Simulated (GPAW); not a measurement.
# CuO in GPAW: convergence with plane-wave cutoff (eV)

The system is CuO.

```
Cu O
1.0
     0.00000    2.32725    2.32725
     2.32725    0.00000    2.32725
     2.32725    2.32725    0.00000
Cu O
1 1
Direct
  0.00000 0.00000 0.00000
  0.25000 0.25000 0.25000
```

Measurements of this composition are mostly on another form, of space group No. 15.

* Program: GPAW 26.7.0
* Task: convergence study
* Functional: r2SCAN
* Potentials or basis: GPAW PAW data sets (gpaw-data 1.2.1)
* Cutoff: 300 eV
* Basis: pw
* k mesh: 10 × 10 × 10
* Occupations: fermi-dirac, width 0.05 eV
* Spin: no spin polarisation

These are the settings of the first run; the series varies plane-wave cutoff (eV), with any setting tied to it.

Hardware: 1 thread of Arm Neoverse V1, with other jobs on the host.

Question: The values tried are 300, 350, 400, 500, 600, 700, 800, 1000, 1200, loosest first. From which on does the pressure stay within 0.1 GPa of the tightest run that finished?

Answer: From 1000 on.

| plane-wave cutoff (eV) | energy less the tightest run, at zero smearing (meV/atom) | pressure (GPa) | SCF cycles | CPU time (s) | peak memory (GiB) |
| --- | --- | --- | --- | --- | --- |
| 300 | 3607.91 | -122.73 | 12 | 23 | 0.21 |
| 350 | 1928.20 | -85.61 | 13 | 28 | 0.22 |
| 400 | 990.62 | -58.86 | 13 | 29 | 0.22 |
| 500 | 235.84 | -27.01 | 13 | 62 | 0.23 |
| 600 | 67.49 | -16.79 | 13 | 47 | 0.24 |
| 700 | 24.61 | -14.56 | 13 | 93 | 0.25 |
| 800 | 8.38 | -13.75 | 13 | 120 | 0.26 |
| 1000 | 0.75 | -13.15 | 13 | 110 | 0.28 |
| 1200 | 0.00 | -13.09 | 13 | 180 | 0.3 |

Against the tightest run, the energy stays within 1 meV/atom from 1000 on. The tightest run that finished is the yardstick and may itself not be fully converged.

Caveat, for the tightest run too: with this Cu data set, volumes or pressures lay over 1.5 % or 2 GPa off other programs in two to four cells of ten; the PAW data sets were made with another functional, which shifts forces and pressure a little; an odd number of electrons without spin polarisation forces a metal; a magnetic or distorted state may lie lower; the run has no spin polarisation.
